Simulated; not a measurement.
Theory: DFT PBE, scalar-relativistic, plane waves, PAW. Settings: cutoff 420 eV, Γ-centred meshes spaced at most about 0.3 Å⁻¹, and about 0.25 Å⁻¹ or finer for metals (2π included), Gaussian smearing. No spin polarisation.

Each guess is relaxed in cell and atoms at zero pressure, on a coarse mesh first where it starts far from rest and then on a converged one. The steps can't lower the symmetry of the start, but it can rise. Energies are static (0 K, no zero-point motion).

Two unrelaxed guesses for AlIn₂Sb₃:

A.

```
Al In Sb
1.0
     4.19784    0.00000    0.00000
    -2.09892    3.63543    0.00000
     0.00000    0.00000   10.28256
Al In Sb
1 2 3
Cartesian
  0.0000 2.4236 6.8551
  0.0000 0.0000 0.0000
  2.0989 1.2118 3.4275
  0.0000 0.0000 7.7119
  0.0000 2.4236 4.2844
  2.0989 1.2118 0.8568
```

B.

```
Al In Sb
1.0
     4.19784    0.00000    0.00000
    -2.09892    3.63543    0.00000
     0.00000    0.00000   10.28256
Al In Sb
1 2 3
Direct
  0.66667 0.33333 0.33333
  0.00000 0.00000 0.00000
  0.33333 0.66667 0.66667
  0.00000 0.00000 0.75000
  0.33333 0.66667 0.41667
  0.66667 0.33333 0.08333
```

Question: Which guess leads to the lower structure, and by how much?

Answer: Both fall into one structure. A: P3m1 at 26.2 Å³/atom → P3m1 at 34.3 Å³/atom; B: P3m1 at 26.2 Å³/atom → P3m1 at 34.3 Å³/atom. Conventional cell: a = 4.592 Å, c = 11.265 Å. Al is surrounded by 4 Sb at 2.69–2.77 Å; In on its first site has 4 Sb at 2.84–2.88 Å; In on its second site has 4 Sb at 2.84–2.86 Å; Sb on its first site is surrounded by 3 Al at 2.77 Å and 1 In at 2.88 Å; 2 more sites not described.

```
Al In Sb
1.0
     4.59166    0.00000    0.00000
    -2.29583    3.97649    0.00000
     0.00000    0.00000   11.26543
Al In Sb
1 2 3
Direct
  0.33333 0.66667 0.66704
  0.00000 0.00000 0.99411
  0.66667 0.33333 0.33790
  0.00000 0.00000 0.73884
  0.33333 0.66667 0.42796
  0.66667 0.33333 0.08414
```

Ends held by symmetry can be saddle points. Spin–orbit coupling, which can matter for Sb, is left out.
